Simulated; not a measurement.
input.yaml

```yaml
crystal:
  lattice:
    - [-3.1348858338, 3.1348858338, 3.1348858338]
    - [3.1348858338, -3.1348858338, 3.1348858338]
    - [3.1348858338, 3.1348858338, -3.1348858338]
  atoms:
    - { symbol: Cs, position: [0.0, 0.0, 0.0] }
hamiltonian:
  xc: r2scan
  pseudopotentials:
    kind: paw_fr
    paw:
      Cs: "pseudopotentials/Cs.paw"
basis:
  ecutwfc: 500
  fft_grid_basis: typed
kpoints:
  mp_grid: { grid: [7, 7, 7], shift: [0, 0, 0] }
magnetization:
  noncollinear: true
  spin_orbit: true
scf:
  occupations: { method: fermi_dirac, width: 0.1 }
```

Output

```
Engine: dft, x86_64-unknown-linux-gnu
Pseudopotentials: kind: paw_fr
Pseudopotential: Cs, paw_fr, valence charge 9, recommended cutoff 500 eV (meta_gga) 
Functional definition: r2SCAN
  parameter k0 = 0.174
  parameter k1 = 0.065
  parameter a1 = 4.9479
  exchange = r2scan_x(k0 = k0, k1 = k1, a1 = a1)
  correlation = r2scan_c
non-collinear run that drives no moment, with spin-orbit: no starting moment large enough to seed its density (crystal.atoms[].spin), no starting occupations that ask for one, no magnetisation constraint and no magnetic field, so the semilocal B_xc is pinned to zero
Crystal: 1 atoms, lattice volume = 123.232 Å³
Basis set: ecut = 500 eV, 3103 PW (Γ), exchange–correlation on 160×160×160 points (64 copies of the dense FFT grid, shifted against one another)
Bands: 18, of which v1, the nominal top of the filled ones, is band 9 counted from 1 (8 counted from 0)
Symmetry: 48 space group operations + 48 with time reversal
Magnetic group: BNS 229.141 (UNI 1643), of the structure as read, at distance tolerance 5.0e-5 Å
k-points: 20 of 343
Projection manifold: j_resolved (fully-relativistic pseudo-atomic orbitals)
Non-local potential: Cs, projectors of the file, l = 0: 3, l = 1: 4, l = 2: 4, l = 3: 4
PAW form: soft (Blöchl's): semilocal exchange-correlation on the pseudo side does not see the compensation charge
PAW frozen core: Cs, regenerated for the run's functional (the file was generated under x = pbe(κ = 0.804, μ = 0.2195149727645171), c = pbe(β = 0.06672455060314922))
PAW one-centre angular grid: Cs, 302 points (default); XC on 160 Gauss nodes
Initial density: superposition of atomic densities (chi_scale 0.1, normalization cell)
Initial wavefunctions: pseudopotential atomic-orbital guess
Functional: x = r2scan, c = r2scan; τ floored in thin density (d = 2e-4 eV/Å³)
iter 1 solved again at ethr=4.26e-4 eV; its pass at ethr=3.10e-3 eV (dr2=3.83e-2 eV) is discarded
SCF iter   1: F=—  HF=-5673.093158 eV  |F-HF|=—  |Δ(HF+E_count)|=         —  Δρ=3.46e-3  dr2=3.78e-2  dr2_τ=9.45e-5  dr2_m=0.00e0 (ungated)  ethr=4.26e-4  |M|=0.00e0 ∫|m|=0.00e0 μB  |m|>n=0.0e0 m-floor=0.0e0 τ_xc=0.0e0  β_m=0.30  ⟨swp⟩=1.1  Hψ=1477  notcnv=0
spin=Noncollinear: Kerker preconditioning applied to the charge; magnetization (m_x, m_y, m_z) channels mix plain (no charge-response kernel on spin).
SCF iter   2: F=—  HF=-5673.104647 eV  |F-HF|=—  |Δ(HF+E_count)|=   1.15e-2  Δρ=2.60e-3  dr2=2.44e-2  dr2_τ=5.14e-5  dr2_m=0.00e0 (ungated)  ethr=4.20e-4  |M|=0.00e0 ∫|m|=0.00e0 μB  |m|>n=0.0e0 m-floor=0.0e0 τ_xc=0.0e0  β_m=0.65  ⟨swp⟩=2.3  Hψ=272  notcnv=0
SCF iter   3: F=—  HF=-5673.108057 eV  |F-HF|=—  |Δ(HF+E_count)|=   3.41e-3  Δρ=8.55e-4  dr2=2.16e-3  dr2_τ=6.56e-6  dr2_m=0.00e0 (ungated)  ethr=2.71e-4  |M|=0.00e0 ∫|m|=0.00e0 μB  |m|>n=0.0e0 m-floor=0.0e0 τ_xc=0.0e0  β_m=0.82  ⟨swp⟩=3.0  Hψ=376  notcnv=0
SCF iter   4: F=—  HF=-5673.110444 eV  |F-HF|=—  |Δ(HF+E_count)|=   2.39e-3  Δρ=3.01e-4  dr2=2.20e-4  dr2_τ=4.14e-7  dr2_m=0.00e0 (ungated)  ethr=2.40e-5  |M|=0.00e0 ∫|m|=0.00e0 μB  |m|>n=0.0e0 m-floor=0.0e0 τ_xc=0.0e0  β_m=0.83  ⟨swp⟩=2.0  Hψ=360  notcnv=0
SCF iter   5: F=—  HF=-5673.110028 eV  |F-HF|=—  |Δ(HF+E_count)|=   4.16e-4  Δρ=1.25e-4  dr2=1.73e-5  dr2_τ=3.45e-7  dr2_m=0.00e0 (ungated)  ethr=2.45e-6  |M|=0.00e0 ∫|m|=0.00e0 μB  |m|>n=0.0e0 m-floor=0.0e0 τ_xc=0.0e0  β_m=0.91  ⟨swp⟩=2.0  Hψ=294  notcnv=0
SCF iter   6: F=—  HF=-5673.110056 eV  |F-HF|=—  |Δ(HF+E_count)|=   2.74e-5  Δρ=2.34e-5  dr2=1.35e-6  dr2_τ=3.33e-9  dr2_m=0.00e0 (ungated)  ethr=1.93e-7  |M|=0.00e0 ∫|m|=0.00e0 μB  |m|>n=0.0e0 m-floor=0.0e0 τ_xc=0.0e0  β_m=0.96  ⟨swp⟩=2.9  Hψ=272  notcnv=0
SCF iter   7: F=—  HF=-5673.110055 eV  |F-HF|=—  |Δ(HF+E_count)|=   8.43e-7  Δρ=7.75e-6  dr2=1.03e-7  dr2_τ=8.20e-10  dr2_m=0.00e0 (ungated)  ethr=1.50e-8  |M|=0.00e0 ∫|m|=0.00e0 μB  |m|>n=0.0e0 m-floor=0.0e0 τ_xc=0.0e0  β_m=0.98  ⟨swp⟩=2.0  Hψ=290  notcnv=0
SCF iter   8: F=-5673.110054 eV  HF=-5673.110054 eV  |F-HF|=1.08e-8  |Δ(HF+E_count)|=   4.16e-7  Δρ=1.48e-6  dr2=3.37e-9  dr2_τ=2.39e-11  dr2_m=0.00e0 (ungated)  ethr=1.11e-9  |M|=0.00e0 ∫|m|=0.00e0 μB  |m|>n=0.0e0 m-floor=0.0e0 τ_xc=0.0e0  ⟨swp⟩=2.5  Hψ=362  notcnv=0
SCF 1 converged in 8 iterations: F = -5673.110054 eV  dr2 = 3.37e-9
SCF converged after 8 iterations
Magnetization: |M| = 0.0000 μB,  M = (+0.0000, +0.0000, +0.0000) μB
Absolute magnetization: 0.0000 μB (∫|m|)
  site 0: m = (+0.0000, +0.0000, +0.0000) μB, |m| = 0.0000 μB  (R = 2.24 Å)
Free energy (F): -5673.110054 eV
Harris-Foulkes:  -5673.110054 eV  (|F-HF|=1.08e-8)
Internal energy: -5673.074112 eV  (E = F + TS)
E sigma→0 (E₀):  -5673.092083 eV
Entropy (-TS):   -0.035942 eV (-35.942 meV/atom)
Fermi energy:    2.024538 eV
--- Per-component energies (eV) ---
  E_band       = -99.741275
  E_kinetic    = 140.898269
  E_local      = -406.001762  (includes V_loc(G=0)·N_el)
  E_nonlocal   = 29.206058
  E_hartree    = 142.442792
  E_xc         = -160.802717
  E_vxc        = -135.514265  (∫ρ·V_xc dr)
  E_paw        = -5080.360880  (= ΣΔE_a)
  E_vpaw       = -20.023944  (= ΣTr[D̂ρ^β])
  E_aug_tail   = -0.000000  (compensation charges beyond the density's cutoff)
  E_vtau       = 6.808291  (kinetic-family band-sum trace: ∫τ·v_τ [+ j·A + Jᵃ·Aᵃ] dr)
  E_ewald      = -338.504942
  E_core_change = 0.049071  (= ΣΔE_core)
  E_smearing   = -0.035942  (= −TS)
  E_closure    = 0.000000  (closes the sum)
  Σ components = -5673.110054   (vs F -5673.110054, Δ=0.00e0)
```

The run behind this took 21 s of wall time on one thread (processor not recorded). The program was a development build.
